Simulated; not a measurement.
## Energy ranking of Ti₂TeAs₄ structures

The calculation used an electronic-structure code, DFT PBE, scalar-relativistic, plane waves, PAW. Settings: cutoff 420 eV, Γ-centred meshes spaced at most about 0.3 Å⁻¹, and about 0.25 Å⁻¹ or finer for metals (2π included), Gaussian smearing. No spin polarisation.

The zero of energy is the elements' standard structures at the same level; no fitted shifts are applied.

These are static total energies at zero pressure. Larger cells and other orderings weren't all tried, so the list isn't exhaustive. For metals, differences of a few meV/atom aren't resolved. These runs have no spin–orbit coupling, which can matter for Te. The reference forms of As and Te are held partly by dispersion forces, which this level lacks.

Invented guesses were relaxed alike, and ends that match in structure were merged. ΔE counts from the first row. Coordination counts As atoms around Te and Ti (those within 1.25 times the shortest such distance or 1.15 times the sum of covalent radii; a plus sign parts nearer from farther groups; the shortest distance is added where it is long for a bond).

```
#                         reached from     type and space group  atoms  Å³/atom            coordination  ΔE (meV/atom)  gap on mesh (eV)
1                Ho2NiSb4 type (P-4m2)          P-4m2 (No. 115)      7     20.0              Ti 8, Te 4              0              0.00
2  a cell proposed by chemical analogy            C2/m (No. 12)      7     23.1            Ti 6, Te 2+4              6              0.00
3  a cell proposed by chemical analogy  spinel, Fd-3m (No. 227)     14     24.3              Ti 6, Te 4             67              0.00
4                          random cell           R-3m (No. 166)      7     23.2  Ti 7, Te 12 from 4.0 Å            121              0.00
```

The first two are tied within the noise. The first: Space group P-4m2 (No. 115), tetragonal, a = 3.666 Å, c = 10.445 Å. Ti has 8 As at 2.72–2.74 Å, 4 Ti at 3.67 Å and 2 Te at 3.70 Å; Te has 4 As at 2.95 Å, 4 Te at 3.67 Å and 4 Ti at 3.70 Å; As on a site of symmetry -4m2 is surrounded by 4 As at 2.59 Å and 4 Ti at 2.72 Å; As on a second site of symmetry -4m2 is surrounded by 4 As at 2.59 Å and 4 Ti at 2.72 Å; around As on a site of symmetry 2mm lie 4 Ti at 2.74 Å and 2 Te at 2.95 Å. Its energy over the elements is −0.32 eV/atom. It lies below the elements, which doesn't yet make it stable against other compounds or structures. An observed structure of this formula, if there is one, may be missing.

```
CELL_PARAMETERS angstrom
3.66570 0.00000 0.00000
0.00000 3.66570 0.00000
0.00000 0.00000 10.44465
ATOMIC_POSITIONS crystal
Ti 0.50000 0.00000 0.30769
Ti 0.00000 0.50000 0.69231
Te 0.50000 0.50000 0.00000
As 0.50000 0.50000 0.50000
As 0.00000 0.00000 0.50000
As 0.50000 0.00000 0.77868
As 0.00000 0.50000 0.22132
```

The second: Space group C2/m (No. 12), monoclinic, a = 13.492 Å, b = 3.650 Å, c = 7.293 Å, β = 115.7°. Around Ti lie 6 As at 2.52–2.80 Å and 1 Te at 2.86 Å; around Te lie 2 As at 2.81 Å, 2 Ti at 2.86 Å, 4 As at 3.44 Å and 2 Te at 3.65 Å; As on its first site has 3 Ti at 2.52–2.64 Å and 1 Te at 2.81 Å; As on its second site is surrounded by 2 As at 2.59 Å, 3 Ti at 2.66–2.80 Å and 2 Te at 3.44 Å. The shortest distance is 2.59 Å (As–As) in the first and 2.52 Å (Ti–As) in the second. The first holds As–As nets (shortest 2.59 Å); the second holds As–As chains (shortest 2.59 Å). Cells relaxed within their symmetry can be saddle points.

Space group C2/m (No. 12). a = 13.492 Å, b = 3.650 Å, c = 7.293 Å, α = 90.00°, β = 115.65°, γ = 90.00°
| atom | site | symmetry | x | y | z |
| --- | --- | --- | --- | --- | --- |
| Ti | 4i | m | 0.7351 | 0.5000 | 0.1842 |
| Te | 2a | 2/m | 0.0000 | 0.0000 | 0.0000 |
| As | 4i | m | 0.8709 | 0.0000 | 0.2162 |
| As | 4i | m | 0.8235 | 0.5000 | 0.5889 |
